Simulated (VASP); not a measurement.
# Sn5S8 in VASP: notebook

The runs below take Sn5S8 through single point, with PBE.

All numbers are computed with VASP 6.6.1; they aren't measurements. Logs are shortened: lines on timing, memory, paths and dates and some standing lists are left out, and cuts for length are marked.

## (1) The slab as given

The cell holds a slab with vacuum, 13 atoms: a = 7.400 Å, b = 7.400 Å, c = 13.900 Å, α = 90.00°, β = 90.00°, γ = 120.00°.

The cell was built by a generator and needn't be a form met in nature.

## (2) Single point, PBE

Input file INCAR:

```
ALGO = Fast
EDIFF = 1E-6
ENCUT = 520
GGA = PE
ISIF = 2
ISMEAR = -1
LASPH = T
LCHARG = F
LREAL = F
LWAVE = F
NBANDS = 71
NELM = 80
PREC = Accurate
SIGMA = 0.05
```

Input file KPOINTS:

```
k-points
0
Gamma
  2 2 1
```

Input file POSCAR:

```
Sn5S8
1.0
    7.4000000000      0.0000000000      0.0000000000
   -3.7000000000      6.4085880000      0.0000000000
    0.0000000000      0.0000000000     13.9000000000
Sn S
5 8
Direct
    0.0189261823      0.0112037160      0.1935251799
   -0.0024242535      0.4913406822      0.1808633094
    0.5007346211      0.0005773503      0.1560431655
    0.5030387063      0.4867530882      0.1546043165
    0.2066547161      0.8523094323      0.4016043165
    0.3394305472      0.1859692026      0.2966043165
    0.1903395857      0.3489224147      0.0723812950
    0.3625696615      0.6870312150      0.2809712230
    0.1603986912      0.8641217067      0.0780575540
    0.8320084311      0.2124492946      0.2951294964
    0.6755060468      0.3324445260      0.0637338129
    0.8359609746      0.6967057330      0.2989424460
    0.7128742237      0.8555862852      0.0876906475
```

Potentials or basis: VASP PAW PBE potentials, release 64 (Sn_d, S).

Command:

```console
cat potpaw_PBE.64/Sn_d/POTCAR potpaw_PBE.64/S/POTCAR > POTCAR
mpirun -np 1 vasp_std > vasp.out
```

OUTCAR:

```text
EDIFF = 1E-6
   ENCUT = 520
   GGA = PE
   ISIF = 2
   ISMEAR = -1
   LASPH = T
   LREAL = F
   NELM = 80
   PREC = Accurate

 ion  position               nearest neighbor table
   1  0.019  0.011  0.194-   9 2.45  13 2.45  12 2.50   6 2.51   7 2.74  10 2.86   4 3.59   2 3.64
                             3 3.64   5 3.65
   2  0.998  0.491  0.181-  10 2.40  11 2.63   7 2.63   8 2.72   9 2.79  12 2.87   1 3.64   4 3.66
                             3 3.67
   3  0.501  0.001  0.156-   9 2.45  11 2.48  13 2.49   8 2.66  10 2.89   6 2.96   4 3.59   1 3.64
                             2 3.67
   4  0.503  0.487  0.155-   7 2.31  11 2.45  13 2.55   6 2.76   8 2.81  12 2.95   3 3.59   1 3.59
                             2 3.66
   5  0.207  0.852  0.402-   6 2.60   8 2.66  12 2.78   1 3.65
   6  0.339  0.186  0.297-   1 2.51   5 2.60   4 2.76   3 2.96
   7  0.190  0.349  0.072-   4 2.31   2 2.63   1 2.74
   8  0.363  0.687  0.281-   5 2.66   3 2.66   2 2.72   4 2.81
   9  0.160  0.864  0.078-   3 2.45   1 2.45   2 2.79
  10  0.832  0.212  0.295-   2 2.40   1 2.86   3 2.89
  11  0.676  0.332  0.064-   4 2.45   3 2.48   2 2.63
  12  0.836  0.697  0.299-   1 2.50   5 2.78   2 2.87   4 2.95
  13  0.713  0.856  0.088-   1 2.45   3 2.49   4 2.55

  LATTYP: Found a hexagonal cell.
 ALAT       =     7.4000000000
 C/A-ratio  =     1.8783783784

  Lattice vectors:

 A1 = (   7.4000000000,   0.0000000000,   0.0000000000)
 A2 = (  -3.7000000000,   6.4085880000,   0.0000000000)
 A3 = (   0.0000000000,   0.0000000000,  13.9000000000)

Analysis of symmetry for initial positions (statically):
=====================================================================
 Subroutine PRICEL returns:
 Original cell was already a primitive cell.

 Routine SETGRP: Setting up the symmetry group for a
 hexagonal supercell.

 Subroutine GETGRP returns: Found  1 space group operations
 (whereof  1 operations were pure point group operations)
 out of a pool of 24 trial point group operations.

The static configuration has the point symmetry C_1 .

Analysis of symmetry for dynamics (positions and initial velocities):
=====================================================================
 Subroutine PRICEL returns:
 Original cell was already a primitive cell.

 Routine SETGRP: Setting up the symmetry group for a
 hexagonal supercell.

[... 116 lines left out ...]
   NELECT =     118.0000    total number of electrons
   NUPDOWN=      -1.0000    fix difference up-down
   EMIN   =  10.00;   EMAX   =-10.00  energy-range for DOS
   EFERMI =   0.00;   METHOD = LEGACY
   ISMEAR =    -1;   SIGMA  =   0.05  broadening in eV -4-tet -1-fermi 0-gaus
   EFERMI_NEDOS =   21; number of points for ismear=-14 and -15
   IALGO  =     68    algorithm
   IMIX   =      4    mixing-type and parameters
     AMIX     =   0.40;   BMIX     =  1.00
     AMIX_MAG =   1.60;   BMIX_MAG =  1.00
  volume/ion in A,a.u.               =      50.71       342.19
  Fermi-wavevector in a.u.,A,eV,Ry     =   0.922641  1.743538 11.582172  0.851266
  Thomas-Fermi vector in A             =   2.048190
   LORBIT       =      0    0 simple, 1 ext, 2 COOP (PROOUT), +10 PAW based schemes
   GGA     = PE    functional components
   LHFCALC =     F    Hartree Fock is set to
   AEXX    =    0.0000 exact exchange contribution
   IVDW    =     0    specifies the selected vdW correction
   LEPSILON=     F    determine dielectric tensor
   LRPA    =     F    only Hartree local field effects (RPA)
 non-spin polarized calculation
 RMM-DIIS sequential band-by-band and
  energy-cutoff  :      520.00
  volume of cell :      659.19
 maximum number of plane-waves:     17774
 NGX is ok and might be reduce to    56
   NGX = 27   NGY = 27   NGZ = 51

 number of electron     118.0000005 magnetization

 Free energy of the ion-electron system (eV)
  ---------------------------------------------------
  ext. energy  EPLUGINS =         0.00000000
  ---------------------------------------------------
  free energy    TOTEN  =       -54.78103362 eV

  energy without entropy =      -54.73877513  energy(sigma->0) =      -54.75990437

 E-fermi :   0.4547     XC(G=0):  -5.2013

 val. band max:        0.3776330883   @ k =   0.5000   0.5000   0.0000
 cond. band min:       0.5295965996   @ k =   0.5000   0.0000   0.0000
 fundamental gap:      0.1519635112
 Fermi energy:         0.4547473499

 k-point     1 :       0.0000    0.0000    0.0000
  band No.  band energies     occupation
      1     -21.9135      2.00000
      2     -21.8896      2.00000
      3     -21.8564      2.00000
      4     -21.8352      2.00000
      5     -21.8209      2.00000
      6     -21.8110      2.00000
[... 285 lines left out ...]
     70       4.5281      0.00000
     71       4.8307      0.00000

------------------------ aborting loop because EDIFF is reached ----------------------------------------

  FORCE on cell =-STRESS in cart. coord.  units (eV):
  Direction    XX          YY          ZZ          XY          YZ          ZX
  --------------------------------------------------------------------------------------
  -------------------------------------------------------------------------------------
  Total       10.6262083      9.3231399      5.8222816      0.8503646     -0.8934322      2.1770417
  in kB       25.8273612     22.6602091     14.1512537      2.0668401     -2.1715174      5.2913739
  external PRESSURE =      20.8796080 kB  Pullay stress =       0.0000000 kB

 VOLUME and BASIS-vectors are now :
 -----------------------------------------------------------------------------
  energy-cutoff  :      520.00
  volume of cell :      659.19
      direct lattice vectors                 reciprocal lattice vectors
     7.400000000  0.000000000  0.000000000     0.135135135  0.078020307  0.000000000
    -3.700000000  6.408588000  0.000000000     0.000000000  0.156040613  0.000000000
     0.000000000  0.000000000 13.900000000     0.000000000  0.000000000  0.071942446

 POSITION                                       TOTAL-FORCE (eV/Angst)
 -----------------------------------------------------------------------------------
      0.09860      0.07180      2.69000        -0.776250      0.802727      1.228525
      5.56410      3.14880      2.51400         0.214164      1.138689      0.141989
      3.70330      0.00370      2.16900         0.505518     -0.072078      1.865741
      1.92150      3.11940      2.14900         1.001955      1.222450      1.873486
     -1.62430      5.46210      5.58230        -0.160136     -0.403364     -0.113446
      1.82370      1.19180      4.12280         0.317827      0.038967     -0.049916
      0.11750      2.23610      1.00610        -1.759467     -0.897200     -1.070607
      0.14100      4.40290      3.90550        -0.845436      0.200652      0.220811
     -2.01030      5.53780      1.08500         0.356221     -0.900144     -1.045316
      5.37080      1.36150      4.10230         0.267805     -1.101259     -0.288217
      3.76870      2.13050      0.88590         0.558010      0.443396     -1.078659
      3.60830      4.46490      4.15530         0.940739     -0.169833      0.205000
      2.10960      5.48310      1.21890        -0.620951     -0.303002     -1.889391
 -----------------------------------------------------------------------------------
    total drift:                                0.000102      0.000054     -0.000998

  FREE ENERGIE OF THE ION-ELECTRON SYSTEM (eV)
  ---------------------------------------------------
  free  energy   TOTEN  =       -54.7810336178 eV

  energy  without entropy=      -54.7387751269  energy(sigma->0) =      -54.75990437
```

OSZICAR:

```text
N       E                     dE             d eps       ncg     rms          rms(c)
DAV:   1     0.118643173735E+04    0.11864E+04   -0.51834E+04   600   0.162E+03
DAV:   2     0.139807120691E+03   -0.10466E+04   -0.10172E+04   648   0.390E+02
DAV:   3    -0.436648225595E+02   -0.18347E+03   -0.18095E+03   652   0.188E+02
[... 14 lines left out ...]
RMM:  18    -0.547810229041E+02   -0.35109E-04   -0.92887E-06   598   0.968E-03    0.596E-03
RMM:  19    -0.547810271824E+02   -0.42783E-05   -0.25126E-06   480   0.580E-03    0.658E-03
RMM:  20    -0.547810313800E+02   -0.41976E-05   -0.11588E-06   444   0.418E-03    0.197E-03
RMM:  21    -0.547810334565E+02   -0.20764E-05   -0.12706E-06   461   0.433E-03    0.108E-03
RMM:  22    -0.547810336178E+02   -0.16133E-06   -0.66543E-07   405   0.324E-03
   1 F= -.54781034E+02 E0= -.54759904E+02  d E =-.422585E-01
```

It took 6.2 min on 1 thread of Intel Xeon Platinum 8488C (Sapphire Rapids), shared host; peak memory 0.76 GiB.

What came out:

| Item | Value |
| --- | --- |
| Free energy | -54.7810 eV |
| Largest force | 2.451 eV/Å |
| Band gap on the k mesh | none (metal or under the smearing width) |

Forces in eV/Å, atoms in the order of the input:
```
Sn  -0.776  0.803  1.229
Sn   0.214  1.139  0.142
Sn   0.506 -0.072  1.866
Sn   1.002  1.222  1.873
Sn  -0.160 -0.403 -0.113
S    0.318  0.039 -0.050
S   -1.759 -0.897 -1.071
S   -0.845  0.201  0.221
S    0.356 -0.900 -1.045
S    0.268 -1.101 -0.288
S    0.558  0.443 -1.079
S    0.941 -0.170  0.205
S   -0.621 -0.303 -1.889
```

Levels at points of the mesh, in eV from the Fermi level:
| k point | band 56 | band 57 | band 58 | band 59 | band 60 | band 61 |
| --- | --- | --- | --- | --- | --- | --- |
| (0.00, 0.00, 0.00) | -1.87 | -1.68 | -1.38 | -0.60 | -0.44 | -0.10 |
| (0.50, 0.00, 0.00) | -1.88 | -1.78 | -1.63 | 0.07 | 0.44 | 0.72 |
| (0.00, 0.50, 0.00) | -1.82 | -1.69 | -1.59 | 0.10 | 0.48 | 0.55 |
| (0.50, 0.50, 0.00) | -1.95 | -1.88 | -1.59 | -0.08 | 0.37 | 0.56 |

Caveat: the k mesh is coarse (spacing up to 0.49 Å⁻¹), so the values aren't converged.

## (3) Single point, PBE

Input file INCAR:

```
ALGO = Fast ; EDIFF = 1E-6
ENCUT = 520 ; GGA = PE
ISIF = 2 ; ISMEAR = -1
LASPH = T ; LCHARG = F
LREAL = F ; LWAVE = F
NBANDS = 71 ; NELM = 80
PREC = Accurate ; SIGMA = 0.05
```

KPOINTS is that of step 2.

Input file POSCAR:

```
Sn5S8
1.0
    7.4000000000      0.0000000000      0.0000000000
   -3.7000000000      6.4085880000      0.0000000000
    0.0000000000      0.0000000000     13.9000000000
Sn S
5 8
Direct
   -0.0016639899      0.0203476959      0.1599640288
   -0.0259065481      0.4970517687      0.1351079137
    0.5282987501      0.0179758786      0.2025107914
    0.4951767226      0.4903264182      0.1770359712
    0.1757909149      0.8032034514      0.4127194245
    0.4189353905      0.2004653755      0.3261582734
    0.1818110872      0.3407302826      0.0388345324
    0.4118572702      0.7156334594      0.3324316547
    0.1970563828      0.8688965494      0.0736762590
    0.9528210861      0.2399124425      0.2632877698
    0.6024131887      0.3034209720      0.0773812950
    0.8658637832      0.7248086474      0.2834460432
    0.6828642988      0.8385934624      0.0757122302
```

Potentials or basis: VASP PAW PBE potentials, release 64 (Sn_d, S).

Command:

```console
cat potpaw_PBE.64/Sn_d/POTCAR potpaw_PBE.64/S/POTCAR > POTCAR
mpirun -np 1 vasp_std > vasp.out
```

It took 5.5 min on 1 thread of Intel Xeon Platinum 8488C (Sapphire Rapids), shared host; peak memory 0.75 GiB.

It converged, with:

```yaml
Free_energy: -54.1794 eV
Largest_force: 2.519 eV/Å
Band_gap_on_the_k_mesh: none (metal or under the smearing width)
```

Forces in eV/Å, atoms in the order of the input:
```
Sn   1.879 -0.581 -0.769
Sn   0.708  0.265 -0.057
Sn  -0.043 -0.722  0.909
Sn  -1.708  1.072  1.442
Sn  -0.645  0.763  0.020
S   -0.135 -0.679 -0.327
S   -0.347  0.011  0.681
S    0.298  0.117 -0.901
S    0.209  0.153  0.314
S   -1.297  0.800  1.562
S    1.617 -0.549 -1.851
S    0.723 -0.215 -0.200
S   -1.262 -0.437 -0.822
```

Levels at points of the mesh, in eV from the Fermi level:
| k point | band 57 | band 58 | band 59 | band 60 | band 61 | band 62 |
| --- | --- | --- | --- | --- | --- | --- |
| (0.00, 0.00, 0.00) | -1.37 | -1.26 | -0.57 | -0.41 | 0.08 | 0.65 |
| (0.50, 0.00, 0.00) | -1.54 | -1.40 | -0.45 | 0.28 | 0.54 | 0.91 |
| (0.00, 0.50, 0.00) | -1.55 | -1.29 | 0.12 | 0.23 | 0.76 | 1.11 |
| (0.50, 0.50, 0.00) | -1.47 | -1.37 | -0.05 | 0.28 | 0.44 | 1.17 |

Caveat: the k mesh is coarse (spacing up to 0.49 Å⁻¹), so the values aren't converged.

## (4) Single point, PBE

Input file INCAR:

```
SYSTEM = Sn5S8
PREC     = Accurate       ! precision mode
ENCUT    = 520            ! plane-wave cutoff, eV
EDIFF    = 1E-6           ! SCF threshold, eV
ISMEAR   = -1             ! smearing method
SIGMA    = 0.05           ! smearing width, eV
LREAL    = .False.        ! projectors in reciprocal space
LASPH    = .True.         ! aspherical terms in the spheres
NELM     = 80             ! most SCF steps
ALGO     = Fast           ! electronic algorithm
ISIF     = 2              ! what is computed and relaxed
LWAVE    = .False.        ! write WAVECAR
LCHARG   = .True.         ! write CHGCAR
GGA      = PE             ! functional
LELF     = .True.         ! ELF
LVHAR    = .True.       
NBANDS   = 71             ! bands
```

Input file KPOINTS:

```
regular mesh
0
Gamma
  2 2 1
  0 0 0
```

Input file POSCAR:

```
Sn5S8
1.0
    7.4000000000      0.0000000000      0.0000000000
   -3.7000000000      6.4085880000      0.0000000000
    0.0000000000      0.0000000000     13.9000000000
Sn S
5 8
Direct
   -0.0007592358      0.0115626094      0.1888992806
   -0.0005604070      0.5054467536      0.1792014388
    0.5216473193      0.0076459900      0.1716618705
    0.5268464082      0.5008279515      0.1475467626
    0.1816200235      0.8259697768      0.4079352518
    0.3211823186      0.1556349074      0.3072086331
    0.1918136201      0.3574110241      0.0653237410
    0.3660292524      0.6972206670      0.2872589928
    0.2024296609      0.8761836461      0.0766762590
    0.8148569709      0.2062544823      0.2937194245
    0.6704394064      0.3096625965      0.0587913669
    0.8525077064      0.6937721695      0.2948129496
    0.6830707244      0.8528711785      0.0578705036
```

Command:

```console
cat potpaw_PBE.64/Sn_d/POTCAR potpaw_PBE.64/S/POTCAR > POTCAR
mpirun -np 1 vasp_std > vasp.out
```

It took 5.7 min on 1 thread of Intel Xeon Platinum 8488C (Sapphire Rapids), shared host; peak memory 0.76 GiB.

The run converged. Its results:

| Quantity | Value |
| --- | --- |
| Free energy | -55.2846 eV |
| Largest force | 1.387 eV/Å |
| Band gap on the k mesh | none (metal or under the smearing width) |

Forces on the atoms (eV/Å):
```
Sn   0.672  0.823 -0.473
Sn   0.858  0.857 -0.674
Sn  -0.323 -0.415  0.738
Sn  -0.541  0.447  0.818
Sn   0.058  0.135 -0.093
S   -0.045  0.433 -0.609
S   -0.881 -0.664  0.223
S   -0.184 -0.345  0.043
S   -0.879 -0.703 -0.010
S    0.530 -0.678 -0.374
S    0.653  0.592 -0.384
S   -0.191 -0.640  0.187
S    0.271  0.159  0.608
```

Levels at points of the mesh, in eV from the Fermi level:
| k point | band 57 | band 58 | band 59 | band 60 | band 61 | band 62 |
| --- | --- | --- | --- | --- | --- | --- |
| (0.00, 0.00, 0.00) | -1.42 | -1.27 | -0.59 | -0.38 | 0.10 | 0.73 |
| (0.50, 0.00, 0.00) | -1.53 | -1.28 | -0.05 | 0.44 | 0.69 | 1.19 |
| (0.00, 0.50, 0.00) | -1.50 | -1.42 | 0.05 | 0.47 | 0.73 | 1.08 |
| (0.50, 0.50, 0.00) | -1.53 | -1.40 | -0.10 | 0.34 | 0.63 | 0.99 |

Caveat: the k mesh is coarse (spacing up to 0.49 Å⁻¹), so the values aren't converged.
